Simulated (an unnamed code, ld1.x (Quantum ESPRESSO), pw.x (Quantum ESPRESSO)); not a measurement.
**B (Z = 5): does the ultrasoft potential hold in the solid?**

ld1.x (Quantum ESPRESSO) 7.5 input, shortened:

```
&input
   title='B', zed=5., rel=1, dft='PBE', iswitch=3,
   config='[He] 2s2 2p1 3d-2'
 /
 &inputp
   pseudotype=3, tm=.true., lloc=-1, rcloc=2.25,
   nlcc=.false.,
   which_augfun='PSQ', rmatch_augfun=1.35
 /
6
2S  1  0   2.00   0.00  1.25  1.60  0.0
2S  1  0   0.00   2.60  1.25  1.60  0.0
2P  2  1   1.00   0.00  3.15  3.50  0.0
2P  2  1   0.00   1.25  3.15  3.50  0.0
3D  3  2  -2.00   0.15  2.15  2.70  0.0
3D  3  2  -2.00   2.15  2.15  2.70  0.0
 &test
   configts(1)='2s2 2p1'
 /
```

Crystal test: diamond B in pw.x 7.5, no spin, 11³ k-points, Fermi–Dirac smearing 0.01 Ry, cutoffs 40/440 Ry. The reference is all-electron LAPW (unnamed code) with the same functional, mesh and smearing; V0 and B0 come from Birch–Murnaghan fits to the pressures at five volumes. Errors are pseudo minus all-electron; Δ is the rms difference of the E(V) curves that follow from these fits, minima aligned, over ±6 % about the mean V0. Mesh and smearing are coarse, so the numbers serve the comparison and aren't converged zero-temperature values; the lattice is a test structure that the element need not adopt.

```csv
V (Å³/atom),P all-electron (GPa),P pseudo (GPa)
7.899,10.02,44.68
8.107,4.78,37.12
8.315,0.11,30.28
8.523,-4.05,24.09
8.731,-7.77,18.47
```

All-electron: a0 = 4.053 Å (V0 = 8.32 Å³/atom), B0 = 175.9 GPa.

Pseudopotential: mean pressure error (GPa): +30.31. The pressure does not cross zero within the volumes sampled, so no fit is given. The largest radius (3.50 bohr) exceeds half the bond length (1.66 bohr), so the spheres overlap, which is one possible source of error among others. This is a poor potential for the solid.

Q: At the middle volume, how do free energy and pressure move when the wave cutoff is lowered (ecutrho held at 440 Ry)?

A:

```
cutoff (Ry)  shift of F (meV/atom)  shift of P (GPa)
         18                   +2.6             -0.01
         24                   +0.8             -0.04
         32                   +0.1             +0.01
```

Input at the middle volume:

```
&control
  calculation='scf', prefix='x', pseudo_dir='./', outdir='./tmp', tstress=.true., disk_io='none'
/
&system
  ibrav=0, nat=2, ntyp=1, ecutwfc=40, ecutrho=440, nbnd=10,
  occupations='smearing', smearing='fd', degauss=0.01
/
&electrons
  conv_thr=1e-09, mixing_beta=0.4, electron_maxstep=70
/
ATOMIC_SPECIES
B 1.0 B.UPF
CELL_PARAMETERS angstrom
  0.00000000 2.02591281 2.02591281
  2.02591281 0.00000000 2.02591281
  2.02591281 2.02591281 0.00000000
ATOMIC_POSITIONS crystal
B 0.0000 0.0000 0.0000
B 0.2500 0.2500 0.2500
K_POINTS automatic
11 11 11 0 0 0
```

```bash
pw.x < B.scf.in > B.scf.out
```

Lines of the output:

```
Message from routine setup:
     using ibrav=0 with symmetry is DISCOURAGED, use correct ibrav instead
     lattice parameter (alat)  =       5.4142  a.u.
     unit-cell volume          =     112.2248 (a.u.)^3
     number of electrons       =         6.00
     number of Kohn-Sham states=           10
     kinetic-energy cutoff     =      40.0000  Ry
     charge density cutoff     =     440.0000  Ry
     scf convergence threshold =      1.0E-09
     Exchange-correlation= PBE
     number of k points=    56  Fermi-Dirac smearing, width (Ry)=  0.0100
     iteration #  1     ecut=    40.00 Ry     beta= 0.40
     total energy              =     -11.13474624 Ry
     estimated scf accuracy    <       0.02031810 Ry
     iteration #  2     ecut=    40.00 Ry     beta= 0.40
     total energy              =     -11.13318853 Ry
     estimated scf accuracy    <       0.00574964 Ry
     iteration #  3     ecut=    40.00 Ry     beta= 0.40
     total energy              =     -11.13358915 Ry
     estimated scf accuracy    <       0.00002526 Ry
     iteration #  4     ecut=    40.00 Ry     beta= 0.40
     total energy              =     -11.13363521 Ry
     estimated scf accuracy    <       0.00000033 Ry
     iteration #  5     ecut=    40.00 Ry     beta= 0.40
     total energy              =     -11.13363556 Ry
     estimated scf accuracy    <       0.00000007 Ry
     iteration #  6     ecut=    40.00 Ry     beta= 0.40
     the Fermi energy is     6.9176 ev
!    total energy              =     -11.13363559 Ry
     estimated scf accuracy    <          2.9E-10 Ry
     smearing contrib. (-TS)   =      -0.00439983 Ry
     The total energy is F=E-TS. E is the sum of the following terms:
     one-electron contribution =       5.14307557 Ry
     hartree contribution      =       0.55032178 Ry
     xc contribution           =      -4.15913803 Ry
     ewald contribution        =     -12.66349507 Ry
     convergence has been achieved in   6 iterations
          total   stress  (Ry/bohr**3)                   (kbar)     P=      302.82
     Message from routine punch:
     Nothing written, as per user request (disk_io='none')
```

The run at the middle volume (56 k-points, 6 iterations) took about 4.4 s on one core of a shared host (Neoverse-V2, 96 threads, 742 GiB, load 41).
